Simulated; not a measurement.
Computed with an electronic-structure code, DFT PBE, scalar-relativistic, plane waves, PAW, and for the lanthanide a 4f-in-core norm-conserving potential. All cells share a 690 eV cutoff and Γ-centred k meshes spaced about 0.3 Å⁻¹ or finer (0.25 for metals, 2π included). No spin polarisation.

These are static total energies at zero pressure.

Two forms of Ho2Sb2N were relaxed alike.

A.

```
CELL_PARAMETERS angstrom
3.45534 0.00000 0.00000
-1.72767 2.99241 0.00000
0.00000 0.00000 11.65409
ATOMIC_POSITIONS crystal
Ho 0.33333 0.66667 0.38554
Ho 0.66667 0.33333 0.61446
Sb 0.33333 0.66667 0.83357
Sb 0.66667 0.33333 0.16643
N 0.00000 0.00000 0.50000
```

B.

```
CELL_PARAMETERS angstrom
-1.67169 3.89403 4.46493
1.67169 -3.89403 4.46493
1.67169 3.89403 -4.46493
ATOMIC_POSITIONS crystal
Ho 0.79939 0.50000 0.29939
Ho 0.20061 0.50000 0.70061
Sb 0.32816 0.82816 0.50000
Sb 0.67184 0.17184 0.50000
N 0.00000 0.00000 0.00000
```

Question: Which would you expect to be lower, and how large is the difference?

Answer: They are level within the accuracy (3 meV/atom apart, with B the lower in these runs). A has space group P-3m1 (No. 164), 24.1 Å³/atom and no gap on its mesh; B has space group Immm (No. 71), 23.3 Å³/atom and no gap. Counting N or Sb atoms around Ho (for each partner element, those within 1.25 times its shortest distance or 1.15 times the sum of covalent radii, where it is the nearest in units of that sum or under 1.3), A has Ho 6 and B has Ho 8. Both come from trial cells of a structure search.

The k mesh leaves some 4 meV/atom of noise in the energy of each metallic cell. Spin–orbit coupling, which can matter for Sb, is left out. Cells relaxed within their symmetry can be saddle points.

The lanthanide is trivalent by construction, without f bands, f moments or other valences.

Wall times, where recorded: PBE cell relaxation (2 runs, 5 atoms), 4.2 to 12 min each on one thread; PBE phonon run, 22 min on 3 threads. They ran on Arm Neoverse V1. Launch command of the longest: `dft run input.yaml --threads 3 --pin off --max-ram 8448MiB --backend cpu --events-out ev --progress --plain --runs-dir out`. The times give a sense of scale, and aren't a controlled comparison. The hosts were shared, so the times are rough. The program was a development build.
